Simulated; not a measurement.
Computed with DFT PBE, scalar-relativistic, plane waves, PAW. All cells share a 420 eV cutoff and Γ-centred k meshes spaced at most about 0.3 Å⁻¹ (about 0.25 or finer for metals, 2π included). No spin polarisation.

All energies are static (0 K, no zero-point motion).

Two forms of Ta2Nb3B were relaxed alike.

1.

```
Ta Nb B
1.0
     3.24277    0.00000    0.00000
     0.00000    3.24277    0.00000
     0.00000    0.00000    9.18440
Ta Nb B
2 3 1
Direct
  0.00000 0.00000 0.03127
  0.50000 0.50000 0.48512
  0.00000 0.00000 0.66834
  0.00000 0.00000 0.30359
  0.50000 0.50000 0.85121
  0.50000 0.50000 0.16047
```

2.

```
Ta Nb B
1.0
    -1.63651    1.63651    9.37104
     1.63651   -1.63651    9.37104
     1.63651    1.63651   -9.37104
Ta Nb B
2 3 1
Cartesian
  0.0000 0.0000 14.8721
  0.0000 0.0000 3.8700
  0.0000 0.0000 11.5791
  0.0000 0.0000 7.1630
  0.0000 0.0000 0.0000
  0.0000 0.0000 9.3710
```

Question: Which form is favoured at zero pressure, and by what margin per atom?

Answer: Cell 2 is lower, by 81 meV/atom. Cell 1 has space group P4mm (No. 99), 16.1 Å³/atom and no gap on its mesh; cell 2 has space group I4/mmm (No. 139), 16.7 Å³/atom and no gap. Counting Nb or Ta atoms around B (for each partner element, those within 1.25 times its shortest distance or 1.15 times the sum of covalent radii, where it is the nearest in units of that sum or under 1.3), cell 1 has B 10 and cell 2 has B 6. The lower one is the more open, so pressure narrows the difference. Both come from invented guesses.

These runs have no spin–orbit coupling, which can matter for Ta. Cells relaxed within their symmetry can be saddle points.
